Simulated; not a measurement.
All numbers below come from an electronic-structure code, DFT PBE, scalar-relativistic, plane waves, PAW. All cells share a 420 eV cutoff and Γ-centred k meshes spaced at most about 0.3 Å⁻¹ (about 0.25 or finer for metals, 2π included). No spin polarisation in the final relaxations.

These are static total energies at zero pressure.

Two forms of Zn₂CdSe₃ were relaxed alike.

A. Space group I4/mmm (No. 139), tetragonal, a = 5.442 Å, c = 10.429 Å. Around Zn lie 2 Cd at 2.72 Å and 2 Se at 2.72 Å; Cd is surrounded by 2 Se at 2.55 Å and 4 Zn at 2.72 Å; around Se on a site of symmetry 4mm lie 1 Cd at 2.55 Å and 1 Se at 2.67 Å; around Se on a site of symmetry 4/mmm lie 2 Se at 2.67 Å and 4 Zn at 2.72 Å.

B. Space group P6/mmm (No. 191), hexagonal, a = 4.688 Å, c = 10.262 Å. Zn has 3 Cd at 2.71 Å and 3 Zn at 2.71 Å; Cd has 6 Zn at 2.71 Å and 2 Se at 2.75 Å; around Se on a site of symmetry 6mm lie 1 Se at 2.38 Å and 1 Cd at 2.75 Å; around Se on a site of symmetry 6/mmm lie 2 Se at 2.38 Å.

Question: Which is lower in energy, and by how much?

Answer: A is lower, by 89 meV/atom. A has space group I4/mmm (No. 139), 25.7 Å³/atom and no gap on its mesh; B has space group P6/mmm (No. 191), 32.6 Å³/atom and no gap. Counting Se atoms around Cd and Zn (those within 1.25 times the shortest such distance or 1.15 times the sum of covalent radii, 1.27 where that leaves under three; the shortest distance is added where it exceeds 1.18 times the sum of covalent radii), A has Zn 2, Cd 2 and B has Zn 6 from 3.9 Å, Cd 2. B holds Se–Se units of three or more atoms (shortest 2.38 Å); in A the shortest Se–Se distance is 2.67 Å, near bonding range too. The denser one is the lower, and pressure would at first widen the difference. Even the lower one lies +0.28 eV/atom against the reference forms of the elements (uncorrected), so neither is stable at this level. Both come from invented guesses. A third cell relaxed alike, in Cmmm, lies 0.69 eV/atom below the lower of the two.

A magnetic state wasn't ruled out in cells without spin, among them I4/mmm, P6/mmm. Cells relaxed within their symmetry can be saddle points.

Cost: 3 of the runs behind this (PBE cell relaxation; inputs of 6 atoms) took 2.7 to 6.4 min of wall time each, on one thread of Arm Neoverse V1. Launch command: `dft run input.yaml --threads 1 --pin off --max-ram 2560MiB --backend cpu --events-out ev --progress --plain --runs-dir out`. The hosts were shared with other jobs. The program was a development build.
